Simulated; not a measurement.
**All-electron card of ZrS2**

```xyz
3
Lattice="0.0000 3.1315 3.1315 3.1315 0.0000 3.1315 3.1315 3.1315 0.0000" Properties=species:S:1:pos:R:3 pbc="T T T"
Zr    0.0000    0.0000    0.0000
S     1.5657    1.5657    1.5657
S     4.6972    4.6972    4.6972
```

Atom numbers follow the list: Zr1, S2, S3.

The conventional cell has a = 6.263 Å, b = 6.263 Å, c = 6.263 Å, α = 90.00°, β = 90.00°, γ = 90.00°. Zr (atom 1) is surrounded by 8 S at 2.71 Å. S (atom 2) has 4 Zr at 2.71 Å as nearest neighbours.

The structure comes from a relaxation in the same program, started in the fluorite type, and has space group Fm-3m. Whether it is a known phase or the ground state wasn't checked.

All numbers are computed: DFT, PBE, all-electron LAPW, scalar-relativistic; DFT, PBE, PAW with the program's default frozen-core files, scalar-relativistic.

For LAPW: a Γ-centred 12×12×12 k mesh, Fermi–Dirac smearing of 0.05 eV, basis error target 0.5 meV/atom, no spin polarisation. PAW takes a cutoff of 420 eV at this cell. The runs share mesh, smearing and spin set-up. Values come from LAPW unless marked.

```json
{"Band gap": "none at this level of theory (metallic, semimetallic, or a small gap that the functional closes)", "Density of states at the Fermi level (0.2 eV bin)": "0.09 states/eV per cell", "Löwdin charges (with 0.12 e of the cell spilling out of the atomic basis, so their sizes and signs hang on that basis)": "Zr1 0.96, S2 -0.42 e", "Bader charges (from the PAW run)": "Zr1 +2.11, S2 -1.06 e", "Volume per atom": "20.47 Å³", "Pressure at this cell": "0.02 GPa"}
```

Timing: of two timed runs behind this (inputs of 3 atoms), the shorter took 35 s of wall time and the longer 45 s, on one thread (processor not recorded). Launch command: `dft run input.yaml --threads 1 --pin off --max-ram 3072MiB --backend cpu --events-out ev --progress --plain --runs-dir out`. The program was a development build.
